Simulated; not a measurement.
## Is this Al6Ni5Pt structure a true minimum?

The structure comes from a generated guess, relaxed at this level; another structure or a mixture of phases may lie lower.

Computed with DFT PBE, scalar-relativistic, plane waves, PAW. Cutoff 420 eV; k points 12×12×4 on the computed 12-atom cell (Γ-centred); Gaussian smearing, width 0.10 eV; no spin polarisation.

The cell below (12 atoms, space group P4/mmm (No. 123)) is relaxed within its symmetry.

```xyz
12
Lattice="2.9202 0.0000 0.0000 0.0000 2.9202 0.0000 0.0000 0.0000 17.6712" Properties=species:S:1:pos:R:3 pbc="T T T"
Al    0.0000    0.0000   13.1240
Al    0.0000    0.0000   15.9823
Al    0.0000    0.0000    1.6889
Al    0.0000    0.0000    4.5472
Al    0.0000    0.0000    7.4081
Al    0.0000    0.0000   10.2631
Ni    1.4601    1.4601   14.5564
Ni    1.4601    1.4601    3.1148
Ni    1.4601    1.4601    5.9833
Ni    1.4601    1.4601    8.8356
Ni    1.4601    1.4601   11.6879
Pt    1.4601    1.4601    0.0000
```

For the test it was strained at random (σ = 1.5 % a component), the atoms were moved at random (σ = 0.15 Å), and all was relaxed again on a coarse 8×8×2 mesh (in the run’s order of axes) with 0.20 eV smearing, with no symmetry imposed.

These runs have no spin–orbit coupling, which can matter for Pt. Trial moments died out on the coarse mesh, so the last step has no spin; another magnetic start might hold.

Task: Does it come back?

Result: It returns, within 1 meV/atom of the unmoved cell on that mesh and with the same symmetry when read at 0.1 Å. So it is stable against the distortions that fit this cell and that this random move excites. Modes that don't fit the cell aren't tested.

Wall-clock times with 12 atoms in the input, where recorded: PBE single point (2 runs), 10 to 28 s each; PBE cell relaxation (2 runs), 3.2 to 4.6 min each. They ran on 4 threads of Intel Xeon at 2.5 GHz (Skylake/Cascade Lake). Launch command: `dft run input.yaml --threads 4 --pin off --max-ram 8192MiB --backend cpu --events-out ev --progress --plain --runs-dir out`. The times give a sense of scale, and aren't a controlled comparison. The hosts were shared, and the program was a development build.
